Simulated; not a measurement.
The calculation used an electronic-structure code, DFT PBE, scalar-relativistic, plane waves, PAW. Settings: cutoff 420 eV, Γ-centred meshes spaced at most about 0.3 Å⁻¹, and about 0.25 Å⁻¹ or finer for metals (2π included), Gaussian smearing. No spin polarisation.

All energies are static (0 K, no zero-point motion).

**Question.** Which of these relaxed structures of Al3BSb4 is the lowest in energy?
1.

```
Al B Sb
1.0
     5.99667    0.00000    0.00000
     0.00000    5.99667    0.00000
     0.00000    0.00000    5.99667
Al B Sb
3 1 4
Cartesian
  2.9983 0.0000 0.0000
  0.0000 0.0000 2.9983
  0.0000 2.9983 0.0000
  2.9983 2.9983 2.9983
  1.6266 4.3701 1.6266
  1.6266 1.6266 4.3701
  4.3701 4.3701 4.3701
  4.3701 1.6266 1.6266
```

2.

```
Al B Sb
1.0
     4.20936    0.00000    0.00000
     0.00000    4.20936    0.00000
     0.00000    0.00000   12.20810
Al B Sb
3 1 4
Direct
  0.50000 0.50000 0.23507
  0.00000 0.00000 0.50000
  0.50000 0.50000 0.76493
  0.00000 0.00000 0.00000
  0.50000 0.00000 0.89874
  0.00000 0.50000 0.10126
  0.50000 0.00000 0.36741
  0.00000 0.50000 0.63259
```

3.

```
Al B Sb
1.0
     4.22048    0.00000    0.00000
    -2.11024    3.65504    0.00000
     0.00000    0.00000   14.10376
Al B Sb
3 1 4
Direct
  0.66667 0.33333 0.23997
  0.66667 0.33333 0.76187
  0.33333 0.66667 0.50080
  0.33333 0.66667 0.00393
  0.66667 0.33333 0.43001
  0.66667 0.33333 0.95412
  0.33333 0.66667 0.16849
  0.33333 0.66667 0.69102
```

**Answer.** 1. The next of these, cell 2, lies 15 meV/atom higher. Forms: cell 1 P-43m; cell 2 P-4m2; cell 3 P3m1. Counting Sb atoms around Al and B (those within 1.25 times the shortest such distance or 1.15 times the sum of covalent radii; a plus sign parts nearer from farther groups): cell 1 has Al 4, B 4; cell 2 has Al 4, B 4; cell 3 has Al 4, B 1+3. All come from invented guesses. Shaken at random and relaxed again, cell 2 came back. The lowest form computed isn't among them: it has Al and B ordered on zinc blende sites, space group I-42m (No. 121), 26.8 Å³/atom and lies 37 meV/atom below the best shown. Even the lowest of the cells shown lies +0.07 eV/atom against the elements.

The k mesh leaves some 4 meV/atom of noise in the energy of each metallic cell. These runs have no spin–orbit coupling, which can matter for Sb. Cells without such a test can be saddle points. Some structure types and database cells were kept out of the candidates from the start, so a known form may be missing.
